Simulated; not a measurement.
**Relaxing PdRh**

Computed with DFT PBE, scalar-relativistic, plane waves, PAW. Cutoff 420 eV, Γ-centred k mesh, Gaussian smearing, no spin polarisation in the final step.

PdRh was placed on the FeSi (B20) structure type (P2_13, No. 198), with Pd in place of Fe, Rh in place of Si, at a guessed volume.

```
Pd Rh
1.0
     4.84766    0.00000    0.00000
     0.00000    4.84766    0.00000
     0.00000    0.00000    4.84766
Pd Rh
4 4
Direct
  0.13400 0.13400 0.13400
  0.36600 0.86600 0.63400
  0.63400 0.36600 0.86600
  0.86600 0.63400 0.36600
  0.84450 0.84450 0.84450
  0.65550 0.15550 0.34450
  0.34450 0.65550 0.15550
  0.15550 0.34450 0.65550
```

Cell and atoms relax at zero pressure; the relaxation can't lower the symmetry of the start. After a coarse first stage the cell is made exact in the group found at 0.06 Å.

Formation energies are uncorrected and refer to the elements' standard structures at the same level.

Problem. Describe the relaxed structure.

Solution. It keeps P2_13 (No. 198). The result has the FeSi (B20) structure. Conventional cell: a = 4.958 Å. Pd has 7 Rh at 2.59–2.67 Å and 6 Pd at 3.06 Å; around Rh lie 7 Pd at 2.59–2.67 Å and 6 Rh at 3.06 Å.

```
Pd Rh
1.0
     4.95833    0.00000    0.00000
     0.00000    4.95833    0.00000
     0.00000    0.00000    4.95833
Pd Rh
4 4
Direct
  0.15159 0.15159 0.15159
  0.34841 0.84841 0.65159
  0.65159 0.34841 0.84841
  0.84841 0.65159 0.34841
  0.84983 0.84983 0.84983
  0.65017 0.15017 0.34983
  0.34983 0.65017 0.15017
  0.15017 0.34983 0.65017
```

Problem. What are its volume, energy, density and gap?

Solution. The volume per atom is 15.24 Å³, the density is 11.41 g/cm³ and the energy over the elements is 0.32 eV/atom. The gap on the 8×8×8 mesh is 0 eV (a metal).

The final run used a 8×8×8 mesh on its 8-atom cell and 0.10 eV smearing. The k mesh leaves about 4 meV/atom of noise in metals. A structure relaxed within its symmetry needn't be a true minimum. The steps took of the order of 110 core-seconds in all.

Cost: 3 runs of about 1.9 core-minutes in all, on Intel Xeon 6975P-C (Granite Rapids) (shared hosts).